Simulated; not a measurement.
Computed with DFT PBE, scalar-relativistic, plane waves, PAW. All cells share a 420 eV cutoff and Γ-centred k meshes spaced about 0.3 Å⁻¹ or finer (0.25 for metals, 2π included). No spin polarisation.

Relaxed structures of Al3Ru4, with energies over the first row. Coordination counts all near atoms (those within 1.25 times the shortest distance at each site; a plus sign parts nearer from farther groups; a slash parts the counts of unlike sites).

```csv
#,form,sites,V (Å³/atom),coordination,ΔE (meV/atom)
1,I4/mmm,"Al 2a, 4e; Ru 4e, 4e",13.6,"Al 8+5/8+6, Ru 8+6",0
2,P-3m1,"Al 2c, 1b; Ru 2d, 2d",14.0,"Al 12, Ru 12",186
```

A further structure, relaxed alike:

```
Al Ru
1.0
     2.10781    1.21694    6.24368
    -2.10781    1.21694    6.24368
     0.00000   -2.43389    6.24368
Al Ru
3 4
Direct
  0.42484 0.42484 0.42484
  0.57516 0.57516 0.57516
  0.00000 0.00000 0.00000
  0.71716 0.71716 0.71716
  0.28284 0.28284 0.28284
  0.14053 0.14053 0.14053
  0.85947 0.85947 0.85947
```

Q: Where does it fall in the ranking, and at what energy?

A: It falls between rows 1 and 2, 83 meV/atom above row 1, with space group R-3m (No. 166) and 13.7 Å³/atom. Counting all near atoms, this cell has Al 14/8+6, Ru 8+6 and row 1 has Al 8+5/8+6, Ru 8+6. Al on a site of symmetry 3m has 7 Ru at 2.55–2.66 Å, 4 Al at 2.82–2.98 Å and 3 Ru at 3.09 Å; Al on a site of symmetry -3m is surrounded by 8 Ru at 2.61–2.63 Å and 6 Al at 2.98 Å; Ru on its first site is surrounded by 7 Al at 2.55–2.66 Å, 1 Ru at 2.67 Å and 6 Ru at 2.96–3.08 Å; around Ru on its second site lie 4 Al at 2.60–2.63 Å, 4 Ru at 2.62–2.67 Å, 3 Ru at 2.96 Å and 3 Al at 3.09 Å.

Trial moments fell under 0.15 μB along the way in I4/mmm, R-3m and P-3m1; another start might hold them. With atoms moved at random, row 1 and the further cell came back. Row 2 had no clear such test and can be a saddle point.

Wall time of the runs with 7 atoms in the input, where recorded: PBE single point (3 runs), 13 to 44 s each; PBE cell relaxation (3 runs), 53 s to 4.2 min each. They ran on one thread of Arm Neoverse V2. Launch command: `dft run input.yaml --threads 1 --pin off --max-ram 2560MiB --backend cpu --events-out ev --progress --plain --runs-dir out`. Each time covers all that its run computed. The hosts were shared with other jobs. The program was a development build.
